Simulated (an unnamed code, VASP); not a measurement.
**Cr in VASP and in the unnamed code**

```
Cr
1.0
     0.00000    2.51758    2.51758
     2.51758    0.00000    2.51758
     2.51758    2.51758    0.00000
Cr
2
Direct
  0.12500 0.12500 0.12500
  0.87500 0.87500 0.87500
```

Alike in both runs: task single point; functional BLYP; k mesh 12 × 12 × 12; occupations fermi-dirac, width 0.1 eV; no spin polarisation.

|  | VASP | unnamed code |
| --- | --- | --- |
| version | VASP 6.6.1 | unnamed code |
| potentials or method | VASP PAW PBE potentials, release 64 (Cr_pv) | plane waves (420 eV) with PAW, scalar-relativistic |
| plane-wave cutoff (eV) | 520 | 420 |
| valence electrons in the cell | 24 | 28 |

```tsv
	VASP	unnamed code	unnamed code less VASP
pressure (GPa)	9.4	9.0	-0.40
```

The two sets of potentials don't hold the same shells in valence.

Caveats: the PAW data sets were made with another functional, which shifts forces and pressure a little (VASP); the run has no spin polarisation. Spin polarisation is off, so any magnetic state and its effect on volume and gap are missing.

Time and hardware:

|  | VASP | unnamed code |
| --- | --- | --- |
| wall time | not given | 0.64 s |
| run on | 1 core | 2 threads |
| processor | Intel Xeon 6975P-C (Granite Rapids) | Intel Xeon 6975P-C (Granite Rapids) |
| launch command | `mpirun -np 1 vasp_std > vasp.out` | `dft run input.yaml --threads 2 --pin off --max-ram 5120MiB --backend cpu --events-out ev --progress --plain --runs-dir out` |

Each run was timed once on a host shared with other jobs, which can slow it. A time includes anything else that the run computed. The unnamed code was a development build. These times show the scale of the cost.
